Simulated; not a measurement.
**Al, bcc: geometry optimisation**

The calculation used DFT, RPBE, plane waves (420 eV) with PAW, scalar-relativistic. The PAW files were generated under PBE, with cores re-solved for the functional.

k-point mesh 14×14×14, Fermi-Dirac smearing 0.1 eV, no spin polarisation. Cell and atoms relax.

Starting structure:

```
Al
1.0
    -1.60708    1.60708    1.60708
     1.60708   -1.60708    1.60708
     1.60708    1.60708   -1.60708
Al
1
Direct
  0.00000 0.00000 0.00000
```

**Question.** The pressure at the start is 2.9 GPa. By how much does the volume change?

**Answer.** From 16.60 to 17.27 Å³ per atom, 4.0 %. The final cell has a = 3.257 Å.

**Question.** How much energy does the relaxation gain?

**Answer.** 5.9 meV per atom.

The RPBE relaxation behind this needed 1.7 s of wall time on 2 threads (processor not recorded). The program was a development build.
